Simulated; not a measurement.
Theory: DFT PBE, scalar-relativistic, plane waves, PAW. All cells share a 420 eV cutoff and Γ-centred k meshes spaced at most about 0.3 Å⁻¹ (about 0.25 or finer for metals, 2π included). No spin polarisation.

The zero of energy is the elements' standard structures at the same level; no fitted shifts are applied.

All energies are static (0 K, no zero-point motion). Only the structures computed here compete, so a lower one can exist.

A search for Zr2Si4GePd gave 5 distinct relaxed structures. Coordination counts Pd, Si or Zr atoms around Ge (for each partner element, those within 1.25 times its shortest distance or 1.15 times the sum of covalent radii, where it is the nearest in units of that sum or under 1.3; a plus sign parts groups by distance over the sum of covalent radii). Cells relaxed within their symmetry can be saddle points.

**Question.** What is the best candidate for Zr2Si4GePd?

**Answer.** The one with space group Pmmn (No. 59), reached from: a cell proposed by chemical analogy. It has a = 3.654 Å, b = 3.875 Å, c = 19.547 Å, 17.3 Å³/atom, no gap on the mesh. Around Zr on its first site lie 6 Si at 2.79–2.81 Å and 4 Pd at 3.08 Å; Si on its first site has 4 Pd at 2.44–2.45 Å and 4 Si at 2.67 Å; Ge has 3 Si at 2.44–2.56 Å, 4 Zr at 3.09 Å and 2 Si at 3.10 Å; Pd is surrounded by 5 Si at 2.38–2.45 Å and 4 Zr at 3.08 Å; 4 more sites not described. Its energy over the elements is −0.39 eV/atom. Whether it is stable depends on the other phases of the system, which aren't compared here. An observed structure of this formula, if there is one, may be missing.

```cif
data_structure
_symmetry_space_group_name_H-M 'Pmmn:1'
_symmetry_Int_Tables_number 59
_cell_length_a 3.6535
_cell_length_b 3.8751
_cell_length_c 19.5467
_cell_angle_alpha 90.000
_cell_angle_beta 90.000
_cell_angle_gamma 90.000
_cell_volume 276.74
loop_
_atom_site_label
_atom_site_type_symbol
_atom_site_symmetry_multiplicity
_atom_site_Wyckoff_symbol
_atom_site_fract_x
_atom_site_fract_y
_atom_site_fract_z
_atom_site_occupancy
Zr1 Zr 2 b 0.50000 0.00000 0.15901 1
Zr2 Zr 2 a 0.00000 0.00000 0.68705 1
Si1 Si 2 a 0.00000 0.00000 0.00387 1
Si2 Si 2 b 0.00000 0.50000 0.20113 1
Si3 Si 2 b 0.50000 0.00000 0.52109 1
Si4 Si 2 a 0.00000 0.00000 0.26803 1
Ge1 Ge 2 a 0.00000 0.00000 0.39296 1
Pd1 Pd 2 b 0.50000 0.00000 0.92046 1
```

**Question.** How much higher is the Amm2 structure with 17.6 Å³/atom and coordination Ge 9 (reached from: a cell proposed by chemical analogy)?

**Answer.** 47 meV/atom. It has no gap on its mesh. It holds Si–Si chains (shortest 2.37 Å).

**Question.** How much higher is the P4/mmm structure with 16.8 Å³/atom and coordination Ge 2+8 (reached from: random cell)?

**Answer.** 144 meV/atom. It has no gap on its mesh. It holds Si–Si pairs (shortest 2.46 Å).
